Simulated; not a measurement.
# MnF2: stable or not

The cell was found from a structure generator's guess, not taken from experiment.

The calculation used DFT PBE, scalar-relativistic, plane waves, PAW. Settings of the last relaxation (3-atom cell): 420 eV, 10×10×10 k points, Gaussian smearing of 0.02 eV, collinear spin.

Space group Fm-3m (No. 225). a = 5.236 Å, b = 5.236 Å, c = 5.236 Å, α = 90.00°, β = 90.00°, γ = 90.00°
```tsv
atom	site	symmetry	x	y	z
Mn	4a	m-3m	0.0000	0.0000	0.0000
F	8c	-43m	0.2500	0.7500	0.7500
```

Formation energies are uncorrected and refer to the elements' standard structures at the same level (F₂ as a molecule).

Question: These tests were run: energy against the elements; random kick, then relaxation without symmetry; phonons on a 2×2×2 q mesh. What do they show?

Answer:

| test | result |
| --- | --- |
| energy against the elements | −2.255 eV/atom |
| random kick, then relaxation without symmetry | returns |
| phonons on a 2×2×2 q mesh | imaginary modes down to 103i cm⁻¹ |

It fails one test: phonons on a 2×2×2 q mesh. So it isn't even a local minimum.

No Hubbard U is applied to the 3d shell of Mn. The magnetic state reached may not be the lowest. The kick test ran on a coarse mesh. The run for the phonons used a 10×10×10 k mesh. The cell carries site moments Mn 4.4 μB.

Wall-clock times, where recorded: PBE single point (3 atoms), 2.9 s; PBE cell relaxation (3 atoms), 10 s; PBE phonon run, 6.6 min. They ran on one thread of Arm Neoverse V2. This isn't a like-for-like benchmark. The hosts were shared, so the times are rough. The program was a development build.
